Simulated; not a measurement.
# SrZn2Sb2: the cost of one run

Computed with an electronic-structure code (reference: DFT PBE, plane waves, PAW, scalar-relativistic, collinear spin, unless a step's input says otherwise).

2 further runs of the same task are left out: 2 set aside as unsound or not needed.

### 1 The structure to begin with

It takes space group P1 (No. 1, triclinic). The conventional cell has a = 4.403 Å, b = 4.432 Å, c = 7.799 Å, α = 89.98°, β = 86.17°, γ = 60.37°. Zn (site symmetry 1) has 3 Sb at 2.57 to 2.70 Å as nearest neighbours. Zn (site symmetry 1) has 4 Sb at 2.57 to 2.90 Å as nearest neighbours. Sr (site symmetry 1) has 6 Sb at 3.19 to 3.63 Å and 4 Zn at 3.53 to 3.75 Å as nearest neighbours. Sb (site symmetry 1) has 4 Zn at 2.57 to 2.99 Å as nearest neighbours. Sb (site symmetry 1) is surrounded by 4 Zn at 2.57 to 2.77 Å.

Coordinates:

```
CELL_PARAMETERS angstrom
2.19633 3.81302 0.14966
-2.23577 3.83578 0.14854
0.00191 0.29521 7.79352
ATOMIC_POSITIONS crystal
Zn 0.34963 0.34241 0.64898
Zn 0.69821 0.68322 0.37044
Sr 0.99277 0.95464 0.99130
Sb 0.34637 0.32416 0.26715
Sb 0.68820 0.65448 0.72676
```

### 2 The reference run

File input.yaml:

```yaml
crystal:
  lattice:
    - [2.19633269, 3.81301587, 0.1496562]
    - [-2.23576539, 3.83578244, 0.14854188]
    - [0.00191055, 0.29520501, 7.79351909]
  atoms:
    - { symbol: Zn, position: [0.349634, 0.342406, 0.648978] }
    - { symbol: Zn, position: [0.698213, 0.683218, 0.370443] }
    - { symbol: Sr, position: [0.992772, 0.954639, 0.991303] }
    - { symbol: Sb, position: [0.346371, 0.324157, 0.267153] }
    - { symbol: Sb, position: [0.688201, 0.654485, 0.726757] }
kpoints:
  mp_grid: { grid: [5, 5, 3], shift: [0.5, 0.5, 0.5] }
magnetization:
  spin_polarized: true
scf:
  occupations: { method: fermi_dirac, width: 0.0943 }
hamiltonian:
  pseudopotentials: { kind: paw }
  xc: pbe
basis:
  ecutwfc: 420
total_charge: 1.0
output:
  forces: true
  stress: true
  eigenvalues: true
```

Started as:

```bash
> dft run input.yaml --threads 1 --pin off --max-ram 2560MiB --backend cpu --events-out ev --progress --plain --runs-dir out
```

**Question.** How long does this run take on 1 thread of an x86-64 CPU, shared host, and how much memory does it need?

About 33 s, with a peak of 0.58 GiB.
